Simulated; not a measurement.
# Structure optimisation: aluminium, diamond

All numbers below come from DFT, revPBE, plane waves (420 eV) with PAW, scalar-relativistic. The PAW files were generated under PBE, with cores re-solved for the functional.

k-point mesh 10×10×10, Fermi-Dirac smearing 0.1 eV, no spin polarisation. Cell and atoms relax.

Starting structure:

```yaml
crystal:
  lattice:
    - [0.00000, 2.81947, 2.81947]
    - [2.81947, 0.00000, 2.81947]
    - [2.81947, 2.81947, 0.00000]
  atoms:
    - { symbol: Al, position: [0.12500, 0.12500, 0.12500] }
    - { symbol: Al, position: [0.87500, 0.87500, 0.87500] }
```

**Question.** The pressure at the start is 13.0 GPa. By how much does the volume change?

**Answer.** From 22.41 to 28.16 Å³ per atom, 25.7 %. The final cell has a = 6.085 Å.

**Question.** How much energy does the relaxation gain?

**Answer.** 192.8 meV per atom.

Time and hardware: the revPBE relaxation behind this (2 atoms in its input) took 4.8 s of wall time on 2 threads (processor not recorded). The program was a development build.
